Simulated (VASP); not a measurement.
Here is a VASP 6.6.1 calculation.

File INCAR:

```
SYSTEM = Si49H20
PREC     = Accurate       ! precision mode
ENCUT    = 400            ! plane-wave cutoff, eV
EDIFF    = 1E-6           ! SCF threshold, eV
ISMEAR   = 0              ! smearing method
SIGMA    = 0.05           ! smearing width, eV
LREAL    = Auto         
LASPH    = .True.         ! aspherical terms in the spheres
NELM     = 60             ! most SCF steps
ALGO     = Fast           ! electronic algorithm
ISIF     = 2              ! what is computed and relaxed
LWAVE    = .False.        ! write WAVECAR
LCHARG   = .False.        ! write CHGCAR
GGA      = MK             ! functional
LUSE_VDW = .True.       
AGGAC    = 0.0          
PARAM1   = 0.1234       
PARAM2   = 1.0          
NBANDS   = 148            ! bands
ISYM     = 0            
LUSENCCL = .False.
```

Contents of KPOINTS:

```
regular mesh
0
Gamma
  1 1 1
  0 0 0
```

File POSCAR:

```
Si49H20                                 
1.0
    7.6805938572      7.6805938572      0.0000000000
   -7.6805938572      7.6805938572      0.0000000000
    0.0000000000      0.0000000000     23.4276500000
  Si              H             
    49    20
Selective dynamics
Direct
     0.6850383162351646    0.3150121100616958    0.4099184903561716   T   T   T
     0.8140858875300054    0.6823086022737935    0.4098333697256737   T   T   T
     0.0494579217264830    0.9506344573004785    0.4285072289814042   T   T   T
     0.3177077541478847    0.1859614263239600    0.4098209525643136   T   T   T
     0.9631238789279460    0.5402076259802737    0.4383994230680227   T   T   T
     0.2057066128554372    0.7942369069222830    0.4273967363389163   T   T   T
     0.4597981515485700    0.0369554547060628    0.4383272627246087   T   T   T
     0.5389904754004283    0.4610299093303857    0.4399428077067521   T   T   T
     0.8743012328156221    0.3902774318667031    0.3774048334298380   T   T   T
     0.8831985692961143    0.8717358700016370    0.3755862260771664   T   T   T
     0.1282924227959748    0.1168464009728530    0.3755800348496453   T   T   T
     0.3878936280047410    0.3768071032653761    0.3780231260417315   T   T   T
     0.1131154792493718    0.6304396827122768    0.3770919201385674   T   T   T
     0.3695900032899231    0.8867840455152204    0.3771071702215235   T   T   T
     0.6097492491515528    0.1257640802307825    0.3773673376183156   T   T   T
     0.6232412372371814    0.6121238054794289    0.3780188389990130   T   T   T
     0.9983280449229055    0.2521941363510263    0.3240114715347736   T   T   T
     0.0023386076359852    0.7497614645808282    0.3120357713165117   T   T   T
     0.2502732285722248    0.9976363321600326    0.3120559063435793   T   T   T
     0.4983677779267197    0.2511418994891994    0.3124611621220911   T   T   T
     0.2487757619707661    0.5012546955571765    0.3252060576477946   T   T   T
     0.4987965808827622    0.7512172259760598    0.3251933615368413   T   T   T
     0.7478445398857617    0.0016963711003242    0.3240085433874851   T   T   T
     0.7489156610575569    0.5016242115245958    0.3124694482844159   T   T   T
     0.8727112613270026    0.1273186857372976    0.2645097818301776   T   T   T
     0.8759707409799781    0.6250413272522237    0.2568154793480314   T   T   T
     0.1236799861894865    0.8763339278840362    0.2556473652526796   T   T   T
     0.3749608366264247    0.1240243641019225    0.2568236130069134   T   T   T
     0.1263165082725369    0.3746383250561441    0.2646394500152262   T   T   T
     0.3730430709087373    0.6269630922829715    0.2651557682279992   T   T   T
     0.6253896789523351    0.8737048184015169    0.2646379419020938   T   T   T
     0.6226157365470124    0.3774220198236460    0.2565890506002586   T   T   T
     0.7503273738067093    0.2496808988351516    0.2025667072571160   T   T   T
     0.7482703985707823    0.7518764994740745    0.2025712220572908   T   T   T
     0.9956452185061061    0.0043638866558223    0.2025021758550078   T   T   T
     0.2481264027174253    0.2517251821899247    0.2025737412459277   T   T   T
     0.0029472461078120    0.4973599491335122    0.2028086257184347   T   T   T
     0.2514415875868153    0.7485581413153970    0.2022935791487515   T   T   T
     0.5026418868546390    0.9970600872451719    0.2028099566450843   T   T   T
     0.4954383358492415    0.5045680675757545    0.2026988497114668   T   T   T
     0.8750000000000000    0.3750000000000000    0.1455075519999980   F   F   F
     0.8750000000000000    0.8750000000000000    0.1455075519999980   F   F   F
     0.1250000000000000    0.1250000000000000    0.1455075519999980   F   F   F
     0.3750000000000000    0.3750000000000000    0.1455075519999980   F   F   F
     0.1250000000000000    0.6250000000000000    0.1455075519999980   F   F   F
     0.3750000000000000    0.8750000000000000    0.1455075519999980   F   F   F
     0.6250000000000000    0.1250000000000000    0.1455075519999980   F   F   F
     0.6250000000000000    0.6250000000000000    0.1455075519999980   F   F   F
     0.2550010235874236    0.7446273975958836    0.5223667086915713   T   T   T
     0.9516281893000027    0.2983718106999973    0.1067115139999970   F   F   F
     0.7983718106999973    0.4516281893000027    0.1067115139999970   F   F   F
     0.9516281893000027    0.7983718106999973    0.1067115139999970   F   F   F
     0.7983718106999973    0.9516281893000027    0.1067115139999970   F   F   F
     0.2016281893000027    0.0483718106999973    0.1067115139999970   F   F   F
     0.0483718106999973    0.2016281893000027    0.1067115139999970   F   F   F
     0.4516281893000027    0.2983718106999973    0.1067115139999970   F   F   F
     0.2983718106999973    0.4516281893000027    0.1067115139999970   F   F   F
     0.2016281893000027    0.5483718106999973    0.1067115139999970   F   F   F
     0.0483718106999973    0.7016281893000027    0.1067115139999970   F   F   F
     0.4516281893000027    0.7983718106999973    0.1067115139999970   F   F   F
     0.2983718106999973    0.9516281893000027    0.1067115139999970   F   F   F
     0.7016281893000027    0.0483718106999973    0.1067115139999970   F   F   F
     0.5483718106999973    0.2016281893000027    0.1067115139999970   F   F   F
     0.7016281893000027    0.5483718106999973    0.1067115139999970   F   F   F
     0.5483718106999973    0.7016281893000027    0.1067115139999970   F   F   F
     0.3854560560986923    0.7799851084735716    0.5344095311556480   T   T   T
     0.1726207147695842    0.8119150971005193    0.5628575143623769   T   T   T
     0.2398815561407227    0.6092858544176868    0.5315903231516559   T   T   T
     0.0124524336931182    0.9876206492621189    0.4878064830548777   T   T   T
```

Potentials or basis: VASP PAW PBE potentials, release 64 (Si, H).

Launch:

```bash
$ cat potpaw_PBE.64/Si/POTCAR potpaw_PBE.64/H/POTCAR > POTCAR
$ mpirun -np 1 vasp_gam > vasp.out
```

Task: Predict the largest force.

Result: 0.379 eV/Å.

Task: Estimate the band gap on the k mesh.

Result: 0.51 eV, direct.

Forces on the atoms (eV/Å):
```
Si  -0.049  0.000 -0.030
Si   0.077 -0.006 -0.046
Si  -0.001  0.000  0.047
Si   0.077  0.006 -0.045
Si  -0.039 -0.006  0.097
Si   0.024  0.000  0.060
Si  -0.040  0.007  0.095
Si   0.041  0.000  0.100
Si  -0.003 -0.030  0.054
Si  -0.016 -0.037  0.044
Si  -0.016  0.038  0.044
Si   0.008 -0.018  0.053
Si   0.014 -0.012  0.051
Si   0.014  0.012  0.051
Si  -0.003  0.030  0.054
Si   0.008  0.018  0.052
Si   0.016 -0.002  0.004
Si  -0.034 -0.042  0.035
Si  -0.034  0.043  0.035
Si   0.000 -0.010  0.099
Si  -0.001  0.001  0.003
Si  -0.001 -0.001  0.003
Si   0.016  0.002  0.004
Si   0.000  0.010  0.099
Si   0.008  0.000 -0.003
Si  -0.015  0.006 -0.017
Si   0.001  0.000 -0.024
Si  -0.015 -0.005 -0.017
Si  -0.004 -0.012 -0.004
Si   0.002  0.000 -0.017
Si  -0.004  0.012 -0.004
Si   0.003  0.000 -0.028
Si   0.015  0.000 -0.022
Si   0.003 -0.004 -0.027
Si   0.003  0.000 -0.009
Si   0.003  0.004 -0.027
Si   0.019  0.004 -0.024
Si   0.017  0.000 -0.023
Si   0.019 -0.004 -0.024
Si  -0.006  0.000 -0.019
Si   0.264  0.025 -0.089
Si  -0.352 -0.020 -0.138
Si  -0.352  0.020 -0.139
Si  -0.327 -0.003 -0.109
Si   0.300 -0.001 -0.145
Si   0.299  0.001 -0.144
Si   0.264 -0.024 -0.088
Si  -0.328  0.003 -0.110
Si   0.029  0.000  0.021
H   -0.318 -0.023 -0.025
H    0.299  0.023  0.052
H   -0.293  0.028  0.069
H    0.329 -0.025 -0.047
H   -0.293 -0.028  0.069
H    0.329  0.025 -0.047
H   -0.293  0.026  0.065
H    0.335 -0.030 -0.036
H   -0.332  0.008 -0.037
H    0.302 -0.016  0.048
H   -0.331 -0.008 -0.037
H    0.302  0.016  0.048
H   -0.318  0.023 -0.025
H    0.299 -0.023  0.052
H   -0.292 -0.026  0.066
H    0.335  0.030 -0.037
H    0.032  0.027  0.009
H   -0.010 -0.008  0.027
H    0.041 -0.024  0.002
H   -0.027  0.000  0.055
```

Caveat: the PAW data sets were made with another functional, which shifts forces and pressure a little.

Timing: the optB86b-vdW single point behind this (69 atoms in its input) needed 2.1 min of wall time on one NVIDIA H100 GPU, with one MPI rank of AMD EPYC 7R13 (Zen 3). The host and GPU were shared with other jobs.
